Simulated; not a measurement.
Theory: DFT PBE, scalar-relativistic, plane waves, PAW. Settings: cutoff 420 eV, Γ-centred meshes spaced at most about 0.3 Å⁻¹, and about 0.25 Å⁻¹ or finer for metals (2π included), Gaussian smearing. Spin is collinear in cells that carry moments; the others ran without spin or lost their moments.

Each guess is relaxed in cell and atoms at zero pressure, on a coarse mesh first where it starts far from rest and then on a converged one. The steps can't lower the symmetry of the start, but it can rise. Energies are static (0 K, no zero-point motion).

Two unrelaxed guesses for Ti3H:

Guess 1.

```
Ti H
1.0
     4.42824    0.00000    0.00000
    -2.21412    3.83497    0.00000
     0.00000    0.00000    3.65521
Ti H
3 1
Cartesian
  2.2141 0.0000 0.0000
  -1.1071 1.9175 0.0000
  1.1071 1.9175 0.0000
  0.0000 0.0000 1.8276
```

Guess 2.

```
Ti H
1.0
     0.00000    2.94484    2.94484
     2.94484    0.00000    2.94484
     2.94484    2.94484    0.00000
Ti H
3 1
Cartesian
  1.4724 1.4724 1.4724
  4.4173 4.4173 4.4173
  2.9448 2.9448 2.9448
  0.0000 0.0000 0.0000
```

Problem. Which guess leads to the lower structure, and by how much?

Solution. Guess 2 ends lower, by 159 meV/atom. Guess 1: P6/mmm at 15.5 Å³/atom → P6/mmm at 15.2 Å³/atom; Guess 2: Fm-3m at 12.8 Å³/atom → Fm-3m (BiF3 (D0_3) type) at 14.7 Å³/atom. Counting Ti atoms around H (those within 1.25 times the shortest such distance or 1.15 times the sum of covalent radii, 1.27 where that leaves under three; a plus sign parts nearer from farther groups; the shortest distance is added where it exceeds 1.18 times the sum of covalent radii), the end of guess 1 has H 12 from 2.9 Å and the end of guess 2 has H 8+6. End of guess 1. Conventional cell: a = 5.127 Å, c = 2.677 Å. Around Ti lie 6 Ti at 2.56–2.68 Å and 4 H at 2.89 Å; around H lie 2 H at 2.68 Å and 12 Ti at 2.89 Å. End of guess 2. Conventional cell: a = 6.168 Å. Ti on a site of symmetry -43m is surrounded by 4 H at 2.67 Å, 4 Ti at 2.67 Å and 6 Ti at 3.08 Å; around Ti on a site of symmetry m-3m lie 8 Ti at 2.67 Å and 6 H at 3.08 Å; H is surrounded by 8 Ti at 2.67 Å and 6 Ti at 3.08 Å.

Ends held by symmetry can be saddle points. Neither end is the lowest form computed: that has space group P-6m2 (No. 187) and lies 0.86 eV/atom below the better end. Even the lowest of the cells shown lies +0.78 eV/atom against the elements. H stands nearly free of neighbours here, and without spin polarisation the energy of such atoms comes out too high. With hydrogen, zero-point motion can shift such differences by 10 meV/atom or more. Another magnetic order may lie lower. Some candidate types were left out of the draw beforehand, so a known form may be missing.
